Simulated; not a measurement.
Method: DFT PBE, scalar-relativistic, plane waves, PAW. Settings: cutoff 420 eV, Γ-centred meshes spaced at most about 0.3 Å⁻¹, and about 0.25 Å⁻¹ or finer for metals (2π included), Gaussian smearing. No spin polarisation.

These are static total energies at zero pressure.

Two relaxed structures of Zn2SiN2:

A.

```cif
data_structure
_symmetry_space_group_name_H-M 'P-3m1'
_symmetry_Int_Tables_number 164
_cell_length_a 2.8389
_cell_length_b 2.8389
_cell_length_c 7.2783
_cell_angle_alpha 90.000
_cell_angle_beta 90.000
_cell_angle_gamma 120.000
_cell_volume 50.80
loop_
_atom_site_label
_atom_site_type_symbol
_atom_site_symmetry_multiplicity
_atom_site_Wyckoff_symbol
_atom_site_fract_x
_atom_site_fract_y
_atom_site_fract_z
_atom_site_occupancy
Zn1 Zn 2 d 0.33333 0.66667 0.85290 1
Si1 Si 1 b 0.00000 0.00000 0.50000 1
N1 N 2 d 0.33333 0.66667 0.36193 1
```

B.

```cif
data_structure
_symmetry_space_group_name_H-M 'P6/mmm'
_symmetry_Int_Tables_number 191
_cell_length_a 4.3171
_cell_length_b 4.3171
_cell_length_c 10.5822
_cell_angle_alpha 90.000
_cell_angle_beta 90.000
_cell_angle_gamma 120.000
_cell_volume 170.80
loop_
_atom_site_label
_atom_site_type_symbol
_atom_site_symmetry_multiplicity
_atom_site_Wyckoff_symbol
_atom_site_fract_x
_atom_site_fract_y
_atom_site_fract_z
_atom_site_occupancy
Zn1 Zn 2 d 0.33333 0.66667 0.50000 1
Si1 Si 1 b 0.00000 0.00000 0.50000 1
N1 N 2 e 0.00000 0.00000 0.05209 1
```

Question: Which form is favoured at zero pressure, and by what margin per atom?

Answer: A is lower, by 0.48 eV/atom. A has space group P-3m1 (No. 164), 10.2 Å³/atom and no gap on its mesh; B has space group P6/mmm (No. 191), 34.2 Å³/atom and no gap. The shortest distance is 1.92 Å (Si–N) in A and 1.10 Å (N–N) in B. B holds N–N pairs as short as in free N₂ molecules (shortest 1.10 Å); in A the shortest N–N distance is 2.59 Å. In A, around Zn lie 3 N at 2.27 Å; Si has 6 N at 1.92 Å; N has 3 Si at 1.92 Å and 3 Zn at 2.27 Å. In B, Zn has 3 Zn at 2.49 Å and 3 Si at 2.49 Å; around Si lie 6 Zn at 2.49 Å; around N lies 1 N at 1.10 Å. Both come from invented guesses. The lowest form computed isn't among them: it has space group R-3m (No. 166), 11.0 Å³/atom and lies 84 meV/atom below the best shown.

Weakly bound directions are ill-defined at this level, which has no dispersion term (P6/mmm), and this can change margins and order among such cells. Cells relaxed within their symmetry can be saddle points. Some types were kept out of the candidates beforehand, so the set may lack a known form.
